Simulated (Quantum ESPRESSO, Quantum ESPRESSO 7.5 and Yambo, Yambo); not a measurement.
**Excitons of NaCl (Fm-3m) on ever denser meshes**

Aim: the absorption spectrum of NaCl (Fm-3m) with electron-hole interaction, and what each part of the kernel does.

Main program and level: Quantum ESPRESSO 7.5 and Yambo 5.3.0; PBE and many-body steps on it, plane waves.

The database entry behind the starting cell differs from later determinations by our own check (an axis about 0.4 % short against later determinations), so it need not match the best structure at ambient conditions.

### Step 1. Set-up

The structure is cubic, space group Fm-3m (No. 225). The conventional cell has a = 5.620 Å, b = 5.620 Å, c = 5.620 Å, α = 90.00°, β = 90.00°, γ = 90.00°. Nearest to Na lie 6 Cl at 2.81 Å. Nearest to Cl lie 6 Na at 2.81 Å. Farther neighbours and most contacts between anions are not listed.

The cell and positions come from the Crystallography Open Database and are kept as given unless a step says otherwise.

### Step 2. Empty states on the mesh, 4×4×4 mesh, 108 bands

This step: Quantum ESPRESSO 7.5; DFT, PBE, plane waves, norm-conserving pseudopotentials.

The sums over transitions need many empty states on a uniform mesh; this step solves for them.

Contents of pw.in:

```
&control
  calculation = 'nscf'
  prefix = 'x'
  outdir = 'o'
  pseudo_dir = 'pseudo'
/
&system
  ibrav = 0
  nat = 2
  ntyp = 2
  ecutwfc = 76.0
  nbnd = 108
  force_symmorphic = .true.
/
&electrons
  conv_thr = 1e-9
  electron_maxstep = 80
  diago_full_acc = .true.
  diago_thr_init = 5e-6
/
ATOMIC_SPECIES
  Na 22.99 Na.upf
  Cl 35.45 Cl.upf
CELL_PARAMETERS angstrom
  0.0000000000 2.8100000000 2.8100000000
  2.8100000000 0.0000000000 2.8100000000
  2.8100000000 2.8100000000 0.0000000000
ATOMIC_POSITIONS crystal
  Na 0.0000000000 0.0000000000 0.0000000000
  Cl 0.5000000000 0.5000000000 0.5000000000
K_POINTS automatic
  4 4 4 0 0 0
```

On the command line:

```
$ OMP_NUM_THREADS=1 mpirun -n 8 pw.x -nk 4 -in pw.in > pw.out
```

Output:

```text
Program PWSCF v.7.5 starts

     This program is part of the open-source Quantum ESPRESSO suite
     for quantum simulation of materials; please cite
         "P. Giannozzi et al., J. Phys.:Condens. Matter 21 395502 (2009);
         "P. Giannozzi et al., J. Phys.:Condens. Matter 29 465901 (2017);
         "P. Giannozzi et al., J. Chem. Phys. 152 154105 (2020);
     in publications or presentations arising from this work. More details at

     Atomic positions and unit cell read from directory:
     o/x.save/

     Message from routine setup:
[...]
k =-0.3536-0.3536 0.3536 (  3354 PWs)   bands (ev):

[...]
84.2234  84.2234  85.1277  86.1551  86.2774  87.1790  87.5674  87.5674
    88.5499  88.5499  91.5029  92.9513  92.9513  94.3593  94.8003  94.8003
    95.9137  96.1711  96.1711  96.4395

          k = 0.3536 0.0000 0.0000 (  3359 PWs)   bands (ev):

     [... further k-points ...]

     highest occupied, lowest unoccupied level (ev):     1.1413    6.2911

     XML data file, pseudopotentials, collected wavefunctions

=------------------------------------------------------------------------------=
   JOB DONE.
=------------------------------------------------------------------------------=
```

It took 4.5 s on 8 MPI ranks of Arm Neoverse V1, shared host; peak memory 0.49 GiB.

Numbers from this step:

```
gap                                                           : 5.150 eV
k of the valence top                                          : 0, 0, 0
k of the conduction bottom                                    : 0, 0, 0
least direct gap                                              : 5.150 eV
k points computed                                             : 8
lowest point of the top converged band, above the valence top : 91.7034 eV
```

On this mesh the gap is 5.150 eV.

The density comes from a self-consistent run that is not shown.

### Step 3. Conversion and set-up

This step: Yambo 5.3.0; conversion and set-up on PBE, plane waves, norm-conserving pseudopotentials.

The states are converted to the many-body program's format and the q mesh is built.

On the command line:

```
$ (cd o/x.save; p2y > p2y.log; mv SAVE ../..); yambo > setup.log
```

Output:

```text
 Yambo, version 5.3.0

 [02] CORE Variables Setup
 =========================

  [02.01] Unit cells
  ==================

  Cell kind             :  FCC
  Atoms in the cell     :  Na  Cl
  number of Na atoms    :  1
  number of Cl atoms    :  1

  List of atomic masses
  Mass of Na    :  22.99000
  Mass of Cl    :  35.45000

  List of atomic coordinates    : [cc]
  Na1       :  0.000000  0.000000  0.000000  order 1
  Cl1       :  5.310130  5.310130  5.310130  order 2

  Alat factors          :  5.310130  5.310130  5.310130 [a.u.]
  Direct lattice volume :  299.4646 [a.u.]
[...]
==========================================

 IBZ Q-points                                      :   8
 BZ  Q-points                                      :   64

 K/Q-points units:
 rlu = crystal or reduced units; cc = cartesian coordinates; iku = interal k-units

 Q [1]          [rlu]:  0.000000  0.000000  0.000000
 Q [2]          [rlu]:  0.30764E-17  0.30764E-17  0.25000
 Q [3]          [rlu]: -0.61529E-17 -0.61529E-17 -0.50000
[...]
Q [7]          [rlu]: -0.31603E-17 -0.50000     -0.50000
 Q [8]          [rlu]:  0.250000 -0.500000 -0.250000

  [03.01] X indexes
  =================

   [03.01.01] Sigma indexes
   ========================

 [06] Game Over & Game summary
```

### Step 4. Screening and self-energy, 4×4×4 mesh, 108 bands, screening to 163.3 eV

Now the one-shot GW correction: screening in the RPA, then the self-energy of the levels asked for.

This step: G0W0 on PBE, plane waves, norm-conserving pseudopotentials.

Contents of gw1.in:

```
HF_and_locXC
gw0
dyson
ppa
em1d
rim_cut
RandQpts= 1000000
RandGvec= 1 RL
EXXRLvcs= 76 Ry
VXCRLvcs= 304 Ry
Chimod= "HARTREE"
% BndsRnXp
 1 | 108 |
%
NGsBlkXp= 12 Ry
% LongDrXp
 1 | 1 | 1 |
%
% GbndRnge
 1 | 108 |
%
DysSolver= "n"
ExtendOut
PPAPntXp= 27.21138 eV
% QPkrange
 1 | 1 | 7 | 10 |
%
```

On the command line:

```
$ OMP_NUM_THREADS=1 mpirun -n 8 yambo -F gw1.in -J gw1 -C gw1 > gw1.log
```

Output:

```text
 Yambo, version 5.3.0

 [02] CORE Variables Setup
 =========================

  [... cell, symmetries and grids as in the set-up ...]

  [02.05] Energies & Occupations
  ==============================

  [X] === General ===
  [X] Electronic Temperature                        :  0.000000  0.000000 [eV K]
  [X] Bosonic    Temperature                        :  0.000000  0.000000 [eV K]
  [X] Finite Temperature mode                       : no
  [X] El. density                                   :  0.36055E+24 [cm-3]
[...]
Sx RL components                                 :   3479

   QP @ state[ 1 ] K range                          :  1  1
   QP @ state[ 1 ] b range                          :   7  10
   GF energies kind                                 : Perdew, Burke & Ernzerhof(X)+Perdew, Burke & Ernzerhof(C)
   GF WF`s kind                                     : Perdew, Burke & Ernzerhof(X)+Perdew, Burke & Ernzerhof(C)
   Xs energies kind                                 : Perdew, Burke & Ernzerhof(X)+Perdew, Burke & Ernzerhof(C)
   Xs WF`s kind                                     : Perdew, Burke & Ernzerhof(X)+Perdew, Burke & Ernzerhof(C)

 [11] Game Over & Game summary
```

This step gave:

| Property | Result |
| --- | --- |
| G0W0 gap on the points computed | 8.046 eV |
| starting gap on the mesh | 5.150 eV |
| k of the valence top | 0, 0, 0 |
| k of the conduction bottom | 0, 0, 0 |
| least direct G0W0 gap on the computed points | 8.046 eV |

The gap on the mesh goes from 5.15 eV to 8.05 eV, a correction of +2.90 eV.

The gap opens by 2.897 eV; the next steps shift the empty bands rigidly by 2.897 eV.

### Step 5. Empty states on the mesh, 4×4×4 mesh, 18 bands

This step: Quantum ESPRESSO 7.5; DFT, PBE, plane waves, norm-conserving pseudopotentials.

pw.in, as its differences from that of step 2:

```diff
@@ -11,3 +11,3 @@
   ecutwfc = 76.0
-  nbnd = 108
+  nbnd = 18
   force_symmorphic = .true.
```

On the command line:

```
$ OMP_NUM_THREADS=1 mpirun -n 8 pw.x -nk 4 -in pw.in > pw.out
```

Output:

```text
[banner, memory and clock lines left out]
Program PWSCF v.7.5 starts

     Atomic positions and unit cell read from directory:
     o/x.save/

     Message from routine setup:
     using ibrav=0 with symmetry is DISCOURAGED, use correct ibrav instead

     bravais-lattice index     =            0
     lattice parameter (alat)  =       7.5097  a.u.
     unit-cell volume          =     299.4646 (a.u.)^3
     number of atoms/cell      =            2
     number of atomic types    =            2
     number of electrons       =        16.00
[...]
k = 0.1768 0.1768-0.1768 (  3362 PWs)   bands (ev):

   -47.7634 -19.7016 -19.6873 -19.6873 -11.3721   0.0298   1.0035   1.0035
     7.7661  11.1512  12.4803  12.4803  14.2811  14.2811  16.8727  20.0355
    20.9310  20.9310

          k =-0.3536-0.3536 0.3536 (  3354 PWs)   bands (ev):

   -47.7630 -19.7165 -19.6884 -19.6884 -11.1949  -0.8102   0.8739   0.8739
     8.4223  11.8588  12.0598  12.0598  16.2417  16.9906  16.9906  18.5149
    18.5149  18.5389

          k = 0.3536 0.0000 0.0000 (  3359 PWs)   bands (ev):

     [... further k-points ...]

     highest occupied, lowest unoccupied level (ev):     1.1413    6.2911

     XML data file, pseudopotentials, collected wavefunctions
```

The job ended after 1.3 s (8 MPI ranks; peak memory 0.05 GiB).

Numbers from this step:

- gap: 5.150 eV
- k of the valence top: 0, 0, 0
- k of the conduction bottom: 0, 0, 0
- least direct gap: 5.150 eV
- k points computed: 8
- lowest point of the top converged band, above the valence top: 17.23 eV

On this mesh the gap is 5.150 eV.

### Step 6. Conversion and set-up

This step: Yambo 5.3.0; conversion and set-up on PBE, plane waves, norm-conserving pseudopotentials.

On the command line:

```
$ (cd o/x.save; p2y > p2y.log; mv SAVE ../..); yambo > setup.log
```

Output:

```text
 Yambo, version 5.3.0

 [02] CORE Variables Setup
 =========================

  [02.01] Unit cells
  ==================

  Cell kind             :  FCC
  Atoms in the cell     :  Na  Cl
  number of Na atoms    :  1
  number of Cl atoms    :  1

  List of atomic masses
  Mass of Na    :  22.99000
  Mass of Cl    :  35.45000

  List of atomic coordinates    : [cc]
  Na1       :  0.000000  0.000000  0.000000  order 1
  Cl1       :  5.310130  5.310130  5.310130  order 2

  Alat factors          :  5.310130  5.310130  5.310130 [a.u.]
  Direct lattice volume :  299.4646 [a.u.]
[...]
==========================================

 IBZ Q-points                                      :   8
 BZ  Q-points                                      :   64

 K/Q-points units:
 rlu = crystal or reduced units; cc = cartesian coordinates; iku = interal k-units

 Q [1]          [rlu]:  0.000000  0.000000  0.000000
 Q [2]          [rlu]:  0.30764E-17  0.30764E-17  0.25000
 Q [3]          [rlu]: -0.61529E-17 -0.61529E-17 -0.50000
[...]
Q [7]          [rlu]: -0.31603E-17 -0.50000     -0.50000
 Q [8]          [rlu]:  0.250000 -0.500000 -0.250000

  [03.01] X indexes
  =================

   [03.01.01] Sigma indexes
   ========================

 [06] Game Over & Game summary
```

(Continued in part 2 of 5.)

[Paths, hosts, dates, memory and timing lines, banners, echoed tables and standing remarks are left out of the program output.]

[Logs are printed without paths, hosts, clocks, repeated set-up lines and the standing remarks that a program may print on its own settings, such as how far it seeks lower states.]

[Runs of the session that timed out or met a known fault of the program may be left out.]

[Hosts, paths, dates, database ids (printed as entryN), source tags and the programs' standing remarks are cut or masked in the printed files.]
